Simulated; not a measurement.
Charge transition levels of Ga started on a Si site next to H started midway between two neighbours in α-quartz SiO2

Supercell of 73 atoms (a = 9.902 Å, b = 9.902 Å, c = 10.886 Å, α = 90.00°, β = 90.00°, γ = 120.00°), the single k point (¼, ¼, ¼) without its symmetry partners, the program with PAW and plane waves, without spin–orbit coupling. Each charge state was relaxed with PBEsol; other functionals are single points on PBEsol atoms; where several starts ran, each row takes the lowest. The valence top and gap of the host come from its small cell on a dense mesh, with the band extrema sought between the mesh points, lined up by the mean potential. Energies hold the monopole and alignment terms (assumed dielectric constant 4.5) and put the Fermi level at the host's valence top.

PBEsol (host gap 5.72 eV):

```
charge  energy less that of q = 0 (eV)  moment (μB)  nearest atoms to the placed atom or the middle of the vacant sites (Å)
     0                           0.000  0 (no spin)                                          O 1.77, O 1.78, O 1.79, O 1.97
    −1                           6.382          1.0                                          O 1.84, O 1.85, O 1.85, H 2.09
```

(1) Where do the PBEsol transition levels lie? A level (q/q′) is [E(q′) − E(q)]/(q − q′).

HSE06 (host gap 7.67 eV):

```tsv
charge	energy less that of q = 0 (eV)	moment (μB)	nearest atoms to the placed atom or the middle of the vacant sites (Å)
0	0.000	0 (no spin)	O 1.77, O 1.78, O 1.79, O 1.97
−1	7.835	1.0	O 1.84, O 1.85, O 1.85, H 2.09
```

(2) Where do the HSE06 transition levels lie? A level (q/q′) is [E(q′) − E(q)]/(q − q′).

r²SCAN (host gap 6.49 eV):

```tsv
charge	energy less that of q = 0 (eV)	moment (μB)	nearest atoms to the placed atom or the middle of the vacant sites (Å)
0	0.000	0 (no spin)	O 1.77, O 1.78, O 1.79, O 1.97
−1	6.826	1.0	O 1.84, O 1.85, O 1.85, H 2.09
```

(3) Where do the r²SCAN transition levels lie? A level (q/q′) is [E(q′) − E(q)]/(q − q′).

(4) By HSE06 the formation energies against the elements at the valence top are 3.26 eV (q = 0), 11.09 eV (q = −1). Which of these states is stable with the Fermi level 5.75 eV above the valence top?

A level within a few tenths of an eV of an edge may be shallow, or near the edge only because that functional's gap is too small. A cell of this size at one k point can't place a shallow carrier.

Semilocal functionals tend to spread a hole or an electron that a hybrid traps, and a hybrid on PBEsol atoms lacks the distortion that traps it.

Each state relaxed from few starts and may have missed a lower structure; the structure can change with the charge, also beyond the atoms listed.

A level outside the gap means that one of its two charge states isn't stable for a Fermi level in the gap, in this cell.

Results:

(1) Among the charges computed, from the valence top: (0/−1) at 6.38 eV, above the gap.

(2) Among the charges computed, from the valence top: (0/−1) at 7.84 eV, above the gap.

(3) Among the charges computed, from the valence top: (0/−1) at 6.83 eV, above the gap.

(4) E(q) + q·E_F gives 3.26 eV (q = 0), 5.34 eV (q = −1), so q = 0 (charges beyond the list could lie lower).

Of the two charge states computed, the neutral one is favoured for Fermi levels in the gap with all three functionals. HSE06 puts the acceptor level so close to the conduction edge, however, that a shallow electron trap is not ruled out.

The preference for neutrality fits simple electron counting: trivalent Ga in place of tetravalent Si lacks one electron, which hydrogen supplies, so that Ga³⁺ and H⁺ together balance the charge. The proton probably sits on an oxygen next to Ga, as in a Brønsted acid site, which would weaken that oxygen's bond to Ga and explain the one long Ga–O distance of 1.97 Å.

In the negative state the three short Ga–O bonds lengthen and the fourth oxygen is no longer among the nearest atoms. This suggests that the added electron enters a Ga–O antibonding state with Ga 4s character, though the moment alone, which follows from the odd electron count, doesn't locate it. How strongly hydrogen binds to the Ga acceptor remains open without energies for the separated defects.

Wall-clock times, where recorded: PBEsol single point (6 runs, 2 to 72 atoms), 1.5 to 27 s each on 2 to 8 threads, plus one NVIDIA GB300 GPU for 3 of the runs; r2SCAN single point (8 runs, 2 to 73 atoms), 1.8 to 37 s each on 2 to 8 threads, plus one NVIDIA GB300 or H100 GPU for 4 of the runs; HSE06 single point (8 runs, 2 to 73 atoms), 2.8 s to 23 min each on 2 to 8 threads, plus one NVIDIA GB300 or H100 GPU for 4 of the runs; PBEsol relaxation (2 runs, 73 atoms), 33 s to 2.8 min each on one NVIDIA GB300 or H100 GPU, with 2 to 8 threads. They ran on 2 to 8 threads of AMD EPYC 7R13 or Arm Neoverse V2 (where recorded), plus one NVIDIA GB300 or H100 GPU for 13 of the runs. Each time covers all that its run computed. Some machines were shared, so the times are rough. The program was a development build.
